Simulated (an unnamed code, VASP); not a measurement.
**MoP in VASP and in the unnamed code**

```
Mo P
1.0
     3.51880    0.00000    0.00000
     0.00000    3.51880    0.00000
     0.00000    0.00000    2.54139
Mo P
1 1
Cartesian
  1.7594 1.7594 1.2707
  0.0000 0.0000 1.2707
```

The cell was built by a generator and needn't be a form met in nature.

Alike in both runs: task single point; functional PBE; k mesh 8 × 8 × 10; occupations fermi-dirac, width 0.05 eV; no spin polarisation.

|  | VASP | unnamed code |
| --- | --- | --- |
| version | VASP 6.6.1 | unnamed code |
| potentials or method | VASP PAW PBE potentials, release 64 (Mo_sv, P) | unnamed-code PAW |
| plane-wave cutoff (eV) | 520 | 420 |
| valence electrons in the cell | 19 | 19 |

|  | VASP | unnamed code | unnamed code less VASP |
| --- | --- | --- | --- |
| gap on the k mesh at the Fermi level (eV) | none | none | - |
| pressure (GPa) | 0.0 | -0.1 | -0.12 |
| largest component of the traceless stress (GPa) | 0.11 | 0.15 | +0.040 |

A gap of «none» marks a metal or a gap that the smearing closes.

How long it took:

- unnamed code: 2 s of wall time on 1 thread of an Intel Xeon at 2.3 GHz, started by `dft run input.yaml --threads 1 --pin off --max-ram 3584MiB --backend cpu --events-out ev --progress --plain --runs-dir out`.

Each run was timed once on a host shared with other jobs, which can slow it. A time includes anything else that the run computed. The unnamed code was a development build. These times show the scale of the cost.
